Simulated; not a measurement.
**How far is PAW off for CaS?**

```xyz
4
Lattice="4.8112 0.0000 0.0000 -2.4056 4.1666 0.0000 0.0000 0.0000 5.6528" Properties=species:S:1:pos:R:3 pbc="T T T"
Ca    0.0000    2.7777   -0.3504
Ca    2.4056    1.3889    2.4760
S     0.0000    2.7777    2.4759
S     2.4056    1.3889    5.3023
```

Atom numbers follow the list: Ca1, Ca2, S3, S4.

The conventional cell has a = 4.811 Å, b = 4.811 Å, c = 5.653 Å, α = 90.00°, β = 90.00°, γ = 120.00°. Around Ca (atom 1) lie 5 S at 2.78 to 2.83 Å. S (atom 3) is surrounded by 5 Ca at 2.78 to 2.83 Å.

The structure comes from a relaxation in the same program, started in the wurtzite type, and has space group P6_3/mmc. Whether it is a known phase or the ground state wasn't checked. The relaxation left the symmetry of that type.

Levels of theory: DFT, PBE, PAW with the program's default frozen-core files, scalar-relativistic; DFT, PBE, all-electron PAW with datasets made for the crystal, scalar-relativistic; DFT, PBE, all-electron LAPW, scalar-relativistic.

For PAW: a Γ-centred 10×10×5 k mesh, Fermi–Dirac smearing of 0.05 eV, cutoff 420 eV, no spin polarisation. The crystal-made all-electron datasets (AE datasets) take a cutoff of 220 eV at this cell. LAPW targets a basis error of 1 meV/atom. The runs share mesh, smearing and spin set-up. Plane-wave (PAW) pressures include the program's estimate of the Pulay term.

Stress and pressure are positive in compression.

Levels count from the top of the valence band.

| quantity | PAW | AE datasets | LAPW |
| --- | --- | --- | --- |
| pressure (GPa) | 0.03 | 0.02 | 0.02 |
| band gap (eV) | 2.772 | 2.773 | 2.773 |
| highest filled level at M (eV) | -0.477 | -0.476 | -0.476 |
| lowest empty level at M (eV) | 3.425 | 3.425 | 3.425 |
| highest filled level at A (eV) | -1.330 | -1.330 | -1.330 |
| lowest empty level at A (eV) | 4.277 | 4.277 | 4.277 |
| highest filled level at L (eV) | -1.023 | -1.023 | -1.023 |
| lowest empty level at L (eV) | 4.025 | 4.026 | 4.026 |
| field gradient Vzz at Ca1 (10²¹ V/m²) | -1.17 | -1.17 | – |
| field gradient Vzz at S3 (10²¹ V/m²) | -0.32 | -0.32 | – |

PAW's pressure differs from the LAPW value by about 0.01 GPa or less.

Timing: 3 timed runs behind this (inputs of 4 atoms) took 20 to 46 s of wall time each, on one thread of Arm Neoverse V2. Launch command: `dft run input.yaml --threads 1 --pin off --max-ram 3072MiB --backend cpu --events-out ev --progress --plain --runs-dir out`. The hosts were shared, so the times are rough. The program was a development build.
